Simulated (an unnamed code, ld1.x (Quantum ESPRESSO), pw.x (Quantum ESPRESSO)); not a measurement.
## pw.x on fcc P: one setting changed

Potential: norm-conserving Troullier–Martins (Kleinman–Bylander form), ld1.x (Quantum ESPRESSO) 7.5, LDA (PW92); core [Ne], reference 3s2 3p3; waves: 3p (bound): rc 1.40 bohr; 3d channel at 0.4 Ry: rc 1.45 bohr; 3s (bound): rc 1.92 bohr; local part: the s channel; core correction: Bessel-smoothed model core inside 1.20 bohr.

The reference run (k-mesh 15³, cutoffs 75/300 Ry, Fermi–Dirac 0.01 Ry, mixing_beta 0.4, conv_thr 1e-9, no spin) gives -1.65 GPa at 14.020 Å³/atom, where all-electron LAPW gives -0.67 GPa. This run, with its own iteration cap, changes occupations to fixed, a wrong or extreme entry chosen on purpose.

```
&control
  calculation='scf', prefix='x', pseudo_dir='./', outdir='./tmp', tstress=.true., disk_io='none'
/
&system
  ibrav=0, nat=1, ntyp=1, ecutwfc=75, ecutrho=300, nbnd=9,
  occupations='fixed'
/
&electrons
  conv_thr=1e-09, mixing_beta=0.4, electron_maxstep=70
/
ATOMIC_SPECIES
P 1.0 P.UPF
CELL_PARAMETERS angstrom
  0.00000000 1.91384167 1.91384167
  1.91384167 0.00000000 1.91384167
  1.91384167 1.91384167 0.00000000
ATOMIC_POSITIONS crystal
P 0.0000 0.0000 0.0000
K_POINTS automatic
15 15 15 0 0 0
```

```bash
pw.x < P.scf.in > P.scf.out
```

Q: How does the run end?

A: It stops with "electrons: charge is wrong: smearing is needed".

```
Message from routine setup:
     the system is metallic, specify occupations
     Message from routine setup:
     using ibrav=0 with symmetry is DISCOURAGED, use correct ibrav instead
     lattice parameter (alat)  =       5.1147  a.u.
     unit-cell volume          =      94.6116 (a.u.)^3
     number of electrons       =         5.00
     number of Kohn-Sham states=            9
     kinetic-energy cutoff     =      75.0000  Ry
     charge density cutoff     =     300.0000  Ry
     scf convergence threshold =      1.0E-09
     Exchange-correlation= PW
     number of k points=   120
     iteration #  1     ecut=    75.00 Ry     beta= 0.40
     Error in routine electrons (1):
     charge is wrong: smearing is needed
```

The run took about 8 s on one core of a shared host (Neoverse-N1, 64 threads, 498 GiB, load 20).
